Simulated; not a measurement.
# Electric field gradients in RbTh₃F₁₃

The cell is a diffraction structure from the COD, its atoms then relaxed with PBE in this cell.

Space group Pmc2_1 (No. 26); a = 8.1805, b = 7.4378, c = 8.6594 Å.

| site | Wyckoff | site symmetry | x | y | z |
| --- | --- | --- | --- | --- | --- |
| Rb | 2a | m.. | 0.0000 | 0.3954 | 0.2194 |
| Th3 | 2b | m.. | 0.5000 | 0.6082 | 0.4129 |
| Th5 | 4c | 1 | 0.7534 | 0.8968 | 0.0782 |
| F9 | 2a | m.. | 0.0000 | 0.0643 | 0.0647 |
| F11 | 2b | m.. | 0.5000 | 0.8632 | 0.2354 |
| F13 | 4c | 1 | 0.7578 | 0.6758 | 0.2696 |
| F17 | 4c | 1 | 0.8043 | 0.9509 | 0.8160 |
| F21 | 2b | m.. | 0.5000 | 0.8994 | 0.9540 |
| F23 | 2a | m.. | 0.0000 | 0.7266 | 0.0446 |
| F25 | 4c | 1 | 0.6741 | 0.1966 | 0.0493 |
| F29 | 4c | 1 | 0.3032 | 0.3867 | 0.4556 |
| F33 | 2b | m.. | 0.5000 | 0.5325 | 0.6775 |

One atom of each set is listed.

Computed with an electronic-structure code: DFT, r2SCAN, plane waves and PAW, scalar-relativistic, 500 eV cutoff, Γ-centred 3×3×3 k-points, Fermi–Dirac smearing 0.02 eV.

Conventions: |V_zz| ≥ |V_yy| ≥ |V_xx|, η = (V_xx − V_yy)/V_zz, C_Q = eQV_zz/h.

87Rb: I = 3/2, Q = 133.5 mb. Nuclear quadrupole moments: year-2017 set (Pyykkö).

```json
{"site": "Rb", "atoms": "2", "first shell": "11 F at 2.80–3.39 Å; also 2 F at 3.74 Å", "V_zz (10²¹ V/m²)": "-4.11", "η": "0.37", "C_Q (MHz)": "-13.3"}
{"site": "Th3", "atoms": "2", "first shell": "9 F at 2.29–2.50 Å", "V_zz (10²¹ V/m²)": "-18.71", "η": "0.38", "C_Q (MHz)": "–"}
{"site": "Th5", "atoms": "4", "first shell": "9 F at 2.33–2.49 Å", "V_zz (10²¹ V/m²)": "-13.35", "η": "0.97", "C_Q (MHz)": "–"}
{"site": "F9", "atoms": "2", "first shell": "2 Th at 2.37 Å, 1 Rb at 2.80 Å", "V_zz (10²¹ V/m²)": "3.74", "η": "0.93", "C_Q (MHz)": "–"}
{"site": "F11", "atoms": "2", "first shell": "3 Th at 2.44–2.49 Å", "V_zz (10²¹ V/m²)": "-3.19", "η": "0.22", "C_Q (MHz)": "–"}
{"site": "F13", "atoms": "4", "first shell": "2 Th at 2.33–2.50 Å, angle 119°; also 1 Rb at 2.91 Å", "V_zz (10²¹ V/m²)": "3.93", "η": "0.85", "C_Q (MHz)": "–"}
{"site": "F17", "atoms": "4", "first shell": "2 Th at 2.34–2.39 Å, angle 152°; also 1 Rb at 3.15 Å", "V_zz (10²¹ V/m²)": "5.37", "η": "0.25", "C_Q (MHz)": "–"}
{"site": "F21", "atoms": "2", "first shell": "2 Th at 2.34 Å, angle 125°", "V_zz (10²¹ V/m²)": "4.96", "η": "0.22", "C_Q (MHz)": "–"}
{"site": "F23", "atoms": "2", "first shell": "2 Th at 2.40 Å, angle 114°; also 2 Rb at 2.89–2.96 Å", "V_zz (10²¹ V/m²)": "2.61", "η": "0.57", "C_Q (MHz)": "–"}
{"site": "F25", "atoms": "4", "first shell": "2 Th at 2.34–2.35 Å, angle 144°", "V_zz (10²¹ V/m²)": "4.76", "η": "0.49", "C_Q (MHz)": "–"}
{"site": "F29", "atoms": "4", "first shell": "2 Th at 2.33–2.41 Å, angle 145°; also 1 Rb at 3.22 Å", "V_zz (10²¹ V/m²)": "4.89", "η": "0.30", "C_Q (MHz)": "–"}
{"site": "F33", "atoms": "2", "first shell": "2 Th at 2.29–2.36 Å, angle 167°", "V_zz (10²¹ V/m²)": "5.72", "η": "0.23", "C_Q (MHz)": "–"}
```

At F17, F21, F23, F25 and F29 V_zz runs parallel to the line that joins its two neighbours (within 5°) in each case. At F11 V_zz stands upright on the plane through its three neighbours (within 9°). At F33 V_zz points along the line of its two bonds (within 3°).

Th, F have no stable isotope with a ground-state quadrupole moment in the table, so no C_Q is given.

Spin–orbit coupling is left out, which shifts gradients on Th by tens of per cent. Where η is near 1 the sign of V_zz means little.

The run behind this (34 atoms in its input) needed 4.8 min on one thread of Arm Neoverse V1. The command was `dft run input.yaml --threads 1 --pin off --max-ram 3072MiB --backend cpu --events-out ev --progress --plain --runs-dir out`. The host was shared with other jobs. The program was a development build.
